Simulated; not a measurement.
# TaF3: the cost of one run

Method: DFT PBE, plane waves, PAW, scalar-relativistic, no spin polarisation.

## (1) The structure to begin with

The cell holds 12 atoms (F9Ta3): a = 3.853 Å, b = 3.925 Å, c = 27.195 Å, α = 90.00°, β = 90.00°, γ = 89.68°.

Structure file:

```xyz
12
Lattice="3.8528 0.0000 0.0000 0.0217 -3.9252 0.0000 0.0000 0.0000 27.1953" Properties=species:S:1:pos:R:3 pbc="T T T"
Ta    3.7709   -3.8363   10.6408
Ta    3.7425   -3.8055   14.4569
Ta    3.6220   -3.8168   18.3829
F     2.0628   -3.9051   10.6284
F     1.7763   -3.8448   14.4113
F     1.6637   -3.8127   18.4490
F     0.1027   -0.0408    8.6442
F     3.6413   -3.8883   12.5017
F     3.7605   -3.9197   16.3308
F     3.7458   -2.0700   10.5994
F     3.7491   -1.8964   14.5489
F     3.5311   -1.8420   18.5510
```

## (2) Molecular dynamics

input.yaml

```yaml
crystal:
  lattice:
    - [3.852811, 0.0, 0.0]
    - [0.021724, -3.925166, 0.0]
    - [0.0, 0.0, 27.19528427]
  atoms:
    - { symbol: Ta, position: [0.973228, 0.977371, 0.39127548] }
    - { symbol: Ta, position: [0.965915, 0.969522, 0.53159623] }
    - { symbol: Ta, position: [0.934613, 0.97239, 0.67595909] }
    - { symbol: F, position: [0.529785, 0.994891, 0.39081718] }
    - { symbol: F, position: [0.455521, 0.979527, 0.52991833] }
    - { symbol: F, position: [0.426342, 0.971343, 0.67839063] }
    - { symbol: F, position: [0.026599, 0.010385, 0.31785801] }
    - { symbol: F, position: [0.939506, 0.990602, 0.45970134] }
    - { symbol: F, position: [0.97042, 0.998613, 0.60049952] }
    - { symbol: F, position: [0.969239, 0.527363, 0.38975214] }
    - { symbol: F, position: [0.970345, 0.483143, 0.53497881] }
    - { symbol: F, position: [0.913858, 0.469278, 0.68214199] }
kpoints:
  mp_grid: { grid: [4, 4, 1] }
magnetization:
  spin_polarized: false
scf:
  occupations: { method: gaussian, width: 0.1 }
hamiltonian:
  pseudopotentials: { kind: paw }
  xc: pbe
basis:
  ecutwfc: 420
md:
  timestep: 0.5
  n_steps: 60
  ensemble: nvt_nose_hoover
  temperature: 600.0
  initial_velocities: maxwell_boltzmann
  seed: 44695
```

Run with:

```bash
dft run input.yaml --threads 2 --pin off --max-ram 2560MiB --backend cpu --events-out ev --progress --plain --runs-dir out
```

**Question.** How long does this run take on 2 threads of Arm Neoverse N1, shared host, and how much memory does it need?

About 11 min, with a peak of 0.85 GiB.
